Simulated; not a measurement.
## Calculated ¹⁷O nuclear quadrupole resonance for SiO2 at a changed volume

Cell: a diffraction structure from the COD, relaxed with PBE at fixed cell and then changed (volume scaled by 0.96, ions relaxed).

Space group P3_221 (No. 154); a = 4.8499, c = 5.3353 Å, γ = 120.00°.

```
site  Wyckoff  site symmetry       x       y       z
  Si       3a            .2.  0.4599  0.0000  0.6667
   O       6c              1  0.4068  0.2835  0.7718
```

One atom of each set is listed.

Method: Kohn–Sham DFT, PBE, plane waves and PAW, scalar-relativistic, 420 eV cutoff, Γ-centred 7×7×6 k-points, Fermi–Dirac smearing 0.02 eV.

¹⁷O: I = 5/2, Q = -25.58 mb (year-2017 value). Static lattice, zero field.

(1) The simulated lines lie at 0.915, 1.65 MHz. What are |C_Q|, η and |V_zz| at O?

Answers

(1) For I = 5/2 and η = 0 the lines are 3|C_Q|/20 and twice that; η pulls their ratio below 2. Here |C_Q| = 5.58 MHz, η = 0.30 and |V_zz| = 9.02 × 10²¹ V/m². The calculation gives V_zz positive; the lines don't show the sign. The site has 2 Si at 1.62–1.63 Å, angle 138°.

At O V_zz runs parallel to the line that joins its two neighbours (within 1°).

The run behind this (9 atoms in its input) took 19 s on 4 threads of Intel Xeon Platinum 8259CL (Skylake/Cascade Lake), with a peak memory of 0.55 GiB. Launch command: `dft run input.yaml --threads 4 --pin off --max-ram 8192MiB --backend cpu --events-out ev --progress --plain --runs-dir out`. The host was shared, so the time is rough. The program was a development build.
